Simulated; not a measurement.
A strain series on RbH (CsCl type): xy shear, engineering strain (angle)

RbH (CsCl type), relaxed with r2SCAN, then strained (xy shear, engineering strain (angle); angles, axes as in the cell below) with the atoms relaxed again within the symmetry that is left. The symmetry is Pm-3m (No. 221, cubic); a = 3.568 Å in the conventional setting, 22.72 Å³ an atom. Around Rb lie 8 H at 3.09 Å; around H lie 8 Rb at 3.09 Å. The cell comes from a prototype generator: it can be a known phase or a hypothetical one. Spin polarisation is off.

```xyz
2
Lattice="3.5684 0.0000 0.0000 0.0000 3.5684 0.0000 0.0000 0.0000 3.5684" Properties=species:S:1:pos:R:3 pbc="T T T"
Rb    0.0000    0.0000    0.0000
H     1.7842    1.7842    1.7842
```

Gaps are the least over each mesh (PBE 8×8×8, r2SCAN 8×8×8, HSE06 6×6×6 when unstrained) and the special points, which keep their unstrained names; stress is the change from the unstrained cell, compression positive.

```
strain (%)  gap, PBE (eV)  gap, r2SCAN (eV)  gap, HSE06 (eV)  edges, HSE06  xy stress, r2SCAN (GPa)  energy rise, r2SCAN (meV/atom)
     -3.33          2.369             2.940            3.316         R → X                    +0.21                             0.5
     -2.86          2.369             2.941            3.317         R → X                    +0.18                             0.4
       0.0          2.370             2.942            3.317         R → X                     0.00                             0.0
     +1.63          2.370             2.941            3.317         R → X                    -0.10                             0.1
     +2.51          2.369             2.941            3.317         R → X                    -0.16                             0.3
```

Problem. Estimate the row for a strain of -4.03 %.

Solution.
```
strain (%)  gap, PBE (eV)  gap, r2SCAN (eV)  gap, HSE06 (eV)  edges, HSE06  xy stress, r2SCAN (GPa)  energy rise, r2SCAN (meV/atom)
     -4.03          2.368             2.939            3.316         R → X                    +0.25                             0.7
```

The meshes of the hybrids are coarse, so their gaps aren't converged to the digits shown.

Time and hardware: 21 timed runs behind this (inputs of 2 atoms) took 1.4 s to 2.7 min of wall time each (median 6.1 s), on 2 to 4 threads (processor not recorded). Among them: PBE band structure, 1.4 s on 2 threads; PBE single point (5 runs), 1.6 to 5.8 s each on 4 threads; PBE relaxation, 5.8 s on 2 threads; r2SCAN relaxation, 6.1 s on 2 threads; r2SCAN single point (6 runs), 3.1 to 14 s each on 2 to 4 threads; HSE06 single point (6 runs), 31 s to 2.7 min each on 2 to 4 threads. The times give a sense of scale, and aren't a controlled comparison. The program was a development build.
